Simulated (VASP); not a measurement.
HfS2, 3 atoms in the cell. Symmetry: R-3m, No. 166, trigonal system. The conventional cell has a = 4.504 Å, b = 4.504 Å, c = 10.177 Å, α = 90.00°, β = 90.00°, γ = 120.00°. Hf (site symmetry -3m) has 8 S at 2.63 to 2.71 Å as nearest neighbours. S (site symmetry 3m) is surrounded by 4 Hf at 2.63 to 2.71 Å and 3 S at 3.02 Å. The cell was built by a generator and needn't be a form met in nature. The cell isn't the ideal one: epitaxial_111 strain +2.5%.

| Item | Value |
| --- | --- |
| Program | VASP 6.6.1 |
| Task | single point |
| Functional | PBE |
| Potentials or basis | VASP PAW PBE potentials, release 64 (Hf_pv, S) |
| Cutoff | 520 eV |
| k mesh | 8 × 8 × 8 |
| Occupations | fermi-dirac, width 0.02 eV |
| Spin | no spin polarisation |
| Dipole correction | no |
| Further INCAR settings | ALGO = Normal; EDIFF = 1e-06; NBANDS = 18 |

Potentials or basis: VASP PAW PBE potentials, release 64 (Hf_pv, S).

The run is started by

```bash
$ cat potpaw_PBE.64/Hf_pv/POTCAR potpaw_PBE.64/S/POTCAR > POTCAR
$ mpirun -np 1 vasp_std > vasp.out
```

Hardware: 1 thread of AMD EPYC 7R13 Processor (Zen 3), on a shared host.

**Question.** Estimate the wall time of this run.

**Answer.** Run time: 58 s on 1 thread of AMD EPYC 7R13 Processor (Zen 3) (shared host), peak memory 0.18 GiB. Counts: scf iterations 15, k points 65.
